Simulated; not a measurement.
Structures of In3As: which is lowest?

Plane-wave DFT with scalar-relativistic PAW potentials, cutoff 420 eV, Γ-centred meshes chosen by cell and gap, Gaussian smearing with energies taken to zero width. Every cell was relaxed (cell and atoms) in a run of its own, within the symmetry of its start. Functional: PBE.

Relaxed structures (starts from databases or built by putting these elements on another compound's sites):
A. Pm-3n, 8 atoms in the computed cell, a = 5.951 Å; sites (symmetry × multiplicity) In -4m.2 × 6, As m-3. × 2; start: built
B. P6_3/mmc, 8 atoms in the computed cell, a = 6.812 Å, c = 5.157 Å; sites (symmetry × multiplicity) In mm2 × 6, As -6m2 × 2; start: built
C. Fm-3m, 4 atoms in the computed cell, a = 7.455 Å; sites (symmetry × multiplicity) In -43m × 8 + m-3m × 4, As m-3m × 4; start: built
D. P4/mmm, 4 atoms in the computed cell, a = 4.840 Å, c = 4.371 Å; sites (symmetry × multiplicity) In 4/mmm × 1 + mmm. × 2, As 4/mmm × 1; start: built
E. P6_3/mmc, 8 atoms in the computed cell, a = 5.182 Å, c = 9.453 Å; sites (symmetry × multiplicity) In -6m2 × 2 + 3m. × 4, As -6m2 × 2; start: built

Problem. Rank them by energy. Could pressure change the order?

Solution.
```csv
structure,group,E − E(lowest) (meV/atom),V (Å³/atom),gap on mesh (eV)
B,P6_3/mmc,0.0,25.90,0.00
D,P4/mmm,18.5,25.60,0.00
C,Fm-3m,45,25.90,0.00
E,P6_3/mmc,57,27.48,0.00
A,Pm-3n,68,26.35,0.00
```

B is lowest, 18 meV/atom under D. The two lowest differ in volume by under 3 %, too little for a first-order estimate of what pressure does to that pair (other pairs aren't weighed here); with rigid cells even 3 % in favour of the higher one would need about 4 GPa. Other structures may lie lower than all of these, and vibrations aren't counted.

Cost: 5 timed runs behind this (PBE cell relaxation; inputs of 4 to 8 atoms) took 22 s to 2.9 min of wall time each (median 1.9 min), on one thread of Intel Xeon 6975P-C (Granite Rapids). Launch command: `dft run input.yaml --threads 1 --pin off --max-ram 2560MiB --backend cpu --events-out ev --progress --plain --runs-dir out`. The hosts were shared with other jobs. The program was a development build.
